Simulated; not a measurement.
Level of theory: DFT PBE, scalar-relativistic, plane waves, PAW. Settings: cutoff 420 eV, Γ-centred meshes spaced at most about 0.3 Å⁻¹ (2π included), Gaussian smearing. No spin polarisation.

Temperature and zero-point effects are left out.

Compare these two cells of BeZn₂Se₃, each relaxed at this level.

A.

```yaml
crystal:
  lattice:
    - [5.86512, -3.38886, 0.00000]
    - [5.86512, 3.38886, 0.00000]
    - [0.00000, 0.00000, 6.41945]
  atoms:
    - { symbol: Be, position: [0.84108, 0.15892, 0.50027] }
    - { symbol: Be, position: [0.15892, 0.84108, 0.00027] }
    - { symbol: Zn, position: [0.49278, 0.83259, 0.50348] }
    - { symbol: Zn, position: [0.16741, 0.50722, 0.50348] }
    - { symbol: Zn, position: [0.50722, 0.16741, 0.00348] }
    - { symbol: Zn, position: [0.83259, 0.49278, 0.00348] }
    - { symbol: Se, position: [0.52365, 0.16569, 0.38878] }
    - { symbol: Se, position: [0.83431, 0.47635, 0.38878] }
    - { symbol: Se, position: [0.14346, 0.85654, 0.35521] }
    - { symbol: Se, position: [0.16569, 0.52365, 0.88878] }
    - { symbol: Se, position: [0.47635, 0.83431, 0.88878] }
    - { symbol: Se, position: [0.85654, 0.14346, 0.85521] }
```

B.

```yaml
crystal:
  lattice:
    - [-1.95454, 5.86771, 2.78665]
    - [1.95454, -5.86771, 2.78665]
    - [1.95454, 5.86771, -2.78665]
  atoms:
    - { symbol: Be, position: [0.00226, 0.00226, 0.00000] }
    - { symbol: Zn, position: [0.33750, 0.00050, 0.33700] }
    - { symbol: Zn, position: [0.66349, 0.00050, 0.66300] }
    - { symbol: Se, position: [0.78252, 0.28252, 0.50000] }
    - { symbol: Se, position: [0.07556, 0.23211, 0.84344] }
    - { symbol: Se, position: [0.38867, 0.23211, 0.15656] }
```

**Question.** Which would you expect to be lower, and how large is the difference?

**Answer.** A is lower, by 4 meV/atom. A has Be and Zn ordered on wurtzite sites, space group Cmc2_1 (No. 36), 21.3 Å³/atom and a gap of 1.99 eV on its mesh; B has Be and Zn ordered on zinc blende sites, space group Imm2 (No. 44), 21.3 Å³/atom and a gap of 1.86 eV. In A, Be has 4 Se at 2.24–2.28 Å; Zn is surrounded by 4 Se at 2.48 Å; Se on a site of symmetry 1 has 1 Be at 2.24 Å and 3 Zn at 2.48 Å; 1 more site not described. In B, Be has 4 Se at 2.24–2.31 Å; around Zn lie 4 Se at 2.46–2.48 Å; around Se on a site of symmetry mm2 lie 2 Be at 2.31 Å and 2 Zn at 2.48 Å; 1 more site not described. Both come from invented guesses.

Kohn–Sham gaps at this level usually fall short of measured ones. Cells relaxed within their symmetry can be saddle points.
